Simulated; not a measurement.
**BiTe in the PbO-type structure**

The computed numbers are results of PBE, scalar-relativistic (no spin polarisation) in a plane-wave PAW code at 420 eV, 6×6×8 k-mesh, Gaussian smearing of 0.05 eV; PAW files: the program's generated set soft_2.

```cif
data_structure
_symmetry_space_group_name_H-M 'P 1'
_symmetry_Int_Tables_number 1
_cell_length_a 5.6167
_cell_length_b 5.6167
_cell_length_c 4.1574
_cell_angle_alpha 90.000
_cell_angle_beta 90.000
_cell_angle_gamma 90.000
_cell_volume 131.15
loop_
_atom_site_label
_atom_site_type_symbol
_atom_site_fract_x
_atom_site_fract_y
_atom_site_fract_z
_atom_site_occupancy
Bi1 Bi 0.50000 0.00000 0.34940 1
Bi2 Bi 0.00000 0.50000 0.65060 1
Te1 Te 0.00000 0.00000 0.00000 1
Te2 Te 0.50000 0.50000 0.00000 1
```

The start was a prototype's sites filled with these elements. The Crystallography Open Database lists the compound in space groups P-3m1, Fm-3m (rock salt), so this is a trial structure.

The geometry was relaxed with PBE and stays fixed; the gap of the first row includes a band path, the others are on their meshes. A negative pressure means that the level wants a smaller cell.

```
                       level         k-mesh  gap (eV)  P (GPa)  rough cost (core-min)
                         PBE          6×6×8     metal      0.0                      –
PBE with spin–orbit coupling          6×6×8     metal      1.2                    2.4
                      PBEsol          6×6×8     metal     -2.6                   0.27
                      r²SCAN  6×6×8, 500 eV     metal     -0.5                    0.8
```

Question: Give the gap and the pressure for LDA (6×6×8).

Answer: Gap zero (metallic), pressure -3.7 GPa; cost about 16 core-seconds.

**Why the levels differ.**

The pressures rise from LDA over PBEsol to PBE. The gradient terms favour an uneven density and so weaken the binding; PBEsol's are smaller than PBE's, and LDA has none.

Pressures are a third of the stress tensor's trace; costs are rough, on shared cores (Arm Neoverse V1).
